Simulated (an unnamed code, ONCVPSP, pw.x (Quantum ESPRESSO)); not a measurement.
# Equation-of-state test of one ONCV potential (rubidium)

* Element: rubidium (Rb)
* Generator: ONCVPSP 4.0.1
* Type: optimised norm-conserving Vanderbilt (ONCV)
* Functional: PBE
* Relativity: scalar-relativistic
* Frozen core: [Ar] 3d10
* Valence charge: 9
* Reference configuration: 4s2 4p6 (charge +1)
* Partial waves: 4s: rc 2.35 bohr, ncon 4, nbas 7, qcut 4.9 1/bohr, 2 projectors, debl 1.7 Ha; 4p: rc 2.65 bohr, ncon 4, nbas 7, qcut 5.2 1/bohr, 2 projectors, debl 3.8 Ha; d scattering state at 0.26 Ha: rc 2.45 bohr, ncon 5, nbas 10, qcut 3.5 1/bohr, 2 projectors, debl 0.9 Ha; f scattering state at 0.27 Ha: rc 2.45 bohr, ncon 4, nbas 8, qcut 4.3 1/bohr, 2 projectors, debl 2 Ha
* Local potential: polynomial inside 2.05 bohr (lpopt 5, dvloc0 3 Ha)
* Core correction: Teter function, fcfact 4.5, rcfact 1.75

In the d channel the program set the typed energies aside and used 0.050, 0.950 Ha.

Crystal test: bcc Rb in pw.x 7.5, no spin, 8³ k-points, Fermi–Dirac smearing 0.01 Ry, cutoffs 50/200 Ry. The reference is all-electron LAPW (unnamed code) with the same functional, mesh and smearing; V0 and B0 come from Birch–Murnaghan fits to the pressures at five volumes. Errors are pseudo minus all-electron; Δ is the rms difference of the E(V) curves that follow from these fits, minima aligned, over ±6 % about the mean V0. Mesh and smearing are coarse, so the numbers serve the comparison and aren't converged zero-temperature values; the lattice is a test structure that the element need not adopt.

```tsv
V (Å³/atom)	P all-electron (GPa)	P pseudo (GPa)
87.211	0.15	0.14
89.506	0.07	0.06
91.801	-0.00	-0.01
94.096	-0.07	-0.07
96.391	-0.12	-0.13
```

All-electron: a0 = 5.681 Å (V0 = 91.67 Å³/atom), B0 = 2.7 GPa.

Pseudopotential: mean pressure error (GPa): -0.00; a0 (Å): 5.678; a0 error (%): -0.05; B0 error (%): +0.3; Δ (meV/atom): 0.1.

Task: At the middle volume, how do free energy and pressure move when the wave cutoff is lowered (ecutrho kept at four times it)?

Result:

| cutoff (Ry) | shift of F (meV/atom) | shift of P (GPa) |
| --- | --- | --- |
| 22 | +2.2 | -0.04 |
| 30 | +0.3 | +0.00 |
| 40 | +0.2 | +0.00 |

Input at the middle volume:

```
&control
  calculation='scf', prefix='x', pseudo_dir='./', outdir='./tmp', tstress=.true., disk_io='low'
/
&system
  ibrav=0, nat=1, ntyp=1, ecutwfc=50, ecutrho=200, nbnd=12,
  occupations='smearing', smearing='fd', degauss=0.01
/
&electrons
  conv_thr=1e-09, mixing_beta=0.4, electron_maxstep=70
/
ATOMIC_SPECIES
Rb 1.0 Rb.UPF
CELL_PARAMETERS angstrom
  -2.84181503 2.84181503 2.84181503
  2.84181503 -2.84181503 2.84181503
  2.84181503 2.84181503 -2.84181503
ATOMIC_POSITIONS crystal
Rb 0.0000 0.0000 0.0000
K_POINTS automatic
8 8 8 0 0 0
```

```bash
pw.x < Rb.scf.in > Rb.scf.out
```

Lines of the output:

```
Message from routine setup:
     using ibrav=0 with symmetry is DISCOURAGED, use correct ibrav instead
     lattice parameter (alat)  =       9.3015  a.u.
     unit-cell volume          =     619.5039 (a.u.)^3
     number of electrons       =         9.00
     number of Kohn-Sham states=           12
     kinetic-energy cutoff     =      50.0000  Ry
     charge density cutoff     =     200.0000  Ry
     scf convergence threshold =      1.0E-09
     Exchange-correlation= PBE
     number of k points=    29  Fermi-Dirac smearing, width (Ry)=  0.0100
     iteration #  1     ecut=    50.00 Ry     beta= 0.40
     total energy              =     -58.14853064 Ry
     estimated scf accuracy    <       0.85526160 Ry
     iteration #  2     ecut=    50.00 Ry     beta= 0.40
     total energy              =     -58.21869298 Ry
     estimated scf accuracy    <       0.06644919 Ry
     iteration #  3     ecut=    50.00 Ry     beta= 0.40
     total energy              =     -58.22808715 Ry
     estimated scf accuracy    <       0.00518300 Ry
     iteration #  4     ecut=    50.00 Ry     beta= 0.40
     total energy              =     -58.22828655 Ry
     estimated scf accuracy    <       0.00039387 Ry
     iteration #  5     ecut=    50.00 Ry     beta= 0.40
     total energy              =     -58.22833027 Ry
     estimated scf accuracy    <       0.00001181 Ry
     iteration #  6     ecut=    50.00 Ry     beta= 0.40
     total energy              =     -58.22833232 Ry
     estimated scf accuracy    <       0.00000575 Ry
     iteration #  7     ecut=    50.00 Ry     beta= 0.40
     total energy              =     -58.22833358 Ry
     estimated scf accuracy    <          5.7E-09 Ry
     iteration #  8     ecut=    50.00 Ry     beta= 0.40
     total energy              =     -58.22833349 Ry
     estimated scf accuracy    <       0.00000019 Ry
     iteration #  9     ecut=    50.00 Ry     beta= 0.40
     the Fermi energy is     1.8875 ev
!    total energy              =     -58.22833353 Ry
     estimated scf accuracy    <          7.9E-11 Ry
     smearing contrib. (-TS)   =      -0.00424348 Ry
     The total energy is F=E-TS. E is the sum of the following terms:
     one-electron contribution =     -26.82116118 Ry
     hartree contribution      =      14.75797400 Ry
     xc contribution           =     -18.71545853 Ry
     ewald contribution        =     -27.44544433 Ry
     convergence has been achieved in   9 iterations
          total   stress  (Ry/bohr**3)                   (kbar)     P=       -0.08
```

The run at the middle volume (29 k-points, 9 iterations) took about 23 s on one core of a shared host (Intel(R) Xeon(R) Platinum 8375C CPU @ 2.90GHz, 64 threads, 248 GiB, load 42).
